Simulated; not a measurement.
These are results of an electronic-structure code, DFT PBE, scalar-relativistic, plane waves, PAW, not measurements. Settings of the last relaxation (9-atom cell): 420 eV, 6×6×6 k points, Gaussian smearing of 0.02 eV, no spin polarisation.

The zero of energy is the elements' standard structures at the same level (F₂ as a molecule); no fitted shifts are applied.

**Question.** Give a relaxed trial structure of a trigonal wide-gap insulator with formula MgF2, with a gap near 6.8 eV, a formation energy near −3.48 eV/atom and a density near 3.08 g/cm³, in a cell of 9 atoms. Its symmetry should be P-31m (No. 162).

**Answer.** MgF2, space group P-31m (No. 162). Mg on a site of symmetry 32 has 6 F at 2.01 Å; Mg on a site of symmetry -3m has 6 F at 2.06 Å; around F lie 3 Mg at 2.01–2.06 Å.

```cif
data_structure
_symmetry_space_group_name_H-M 'P-31m'
_symmetry_Int_Tables_number 162
_cell_length_a 5.1080
_cell_length_b 5.1080
_cell_length_c 4.4628
_cell_angle_alpha 90.000
_cell_angle_beta 90.000
_cell_angle_gamma 120.000
_cell_volume 100.84
loop_
_atom_site_label
_atom_site_type_symbol
_atom_site_symmetry_multiplicity
_atom_site_Wyckoff_symbol
_atom_site_fract_x
_atom_site_fract_y
_atom_site_fract_z
_atom_site_occupancy
Mg1 Mg 2 c 0.33333 0.66667 0.00000 1
Mg2 Mg 1 b 0.00000 0.00000 0.50000 1
F1 F 6 k 0.33283 0.00000 0.23927 1
```

The volume per atom is 11.20 Å³ and the density is 3.08 g/cm³. The formation energy is −3.481 eV/atom and the gap on the 6×6×6 mesh of the 9-atom cell is 6.83 eV.

It was reached by relaxing an invented guess, and it needn't be the stable form of this composition. Other answers may fit too; this one was computed.

Kohn–Sham gaps at this level usually fall short of measured ones. Symmetry constrained the relaxation, so the result can be a saddle point. Another cell of MgF2 relaxed alike, in Pbcn, lies 33 meV/atom lower, so this cell isn't the stable form at this level.

Wall time of the runs, where recorded: PBE single point (9 atoms), 4.2 s; PBE cell relaxation (3 runs, 9 to 12 atoms), 24 s to 3.2 min each. They ran on one thread of Arm Neoverse V1 or Arm Neoverse V2. Launch command: `dft run input.yaml --threads 1 --pin off --max-ram 2560MiB --backend cpu --events-out ev --progress --plain --runs-dir out`. The times give a sense of scale, and aren't a controlled comparison. The hosts were shared, and the program was a development build.
